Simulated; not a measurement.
Method: DFT PBE, scalar-relativistic, plane waves, PAW. All cells share a 420 eV cutoff and Γ-centred k meshes spaced at most about 0.3 Å⁻¹ (about 0.25 or finer for metals, 2π included). No spin polarisation.

Temperature and zero-point effects are left out.

Question: Order these relaxed structures of Cd3SeS2 by energy, lowest first, with the energy over the lowest of them.
A. Space group P6/mmm (No. 191), hexagonal, a = 6.665 Å, c = 3.730 Å. Cd is surrounded by 4 S at 2.68 Å, 4 Cd at 3.33 Å and 2 Se at 3.33 Å; Se is surrounded by 6 Cd at 3.33 Å and 2 Se at 3.73 Å; S is surrounded by 6 Cd at 2.68 Å.
B. Space group P3m1 (No. 156), trigonal, a = 4.258 Å, c = 20.819 Å. Cd on its first site is surrounded by 4 Se at 2.65–2.68 Å; Cd on its second site has 4 S at 2.57–2.59 Å; around Se on its first site lie 4 Cd at 2.65–2.68 Å; S on its first site has 4 Cd at 2.57–2.58 Å; 8 more sites not described.

Answer: B (0 meV/atom), A (436 meV/atom). Counting S or Se atoms around Cd (for each partner element, those within 1.25 times its shortest distance or 1.15 times the sum of covalent radii, where it is the nearest in units of that sum or under 1.3; a plus sign parts groups by distance over the sum of covalent radii): B has Cd 4; A has Cd 4+2. Both come from invented guesses. Shaken at random and relaxed again, B came back. The lowest form computed isn't among them: it has Se and S ordered on wurtzite sites, space group Cmc2_1 (No. 36), 27.2 Å³/atom and lies 5 meV/atom below the best shown.

Cells without such a test can be saddle points. Some candidate types were left out of the draw beforehand, so a known form may be missing.
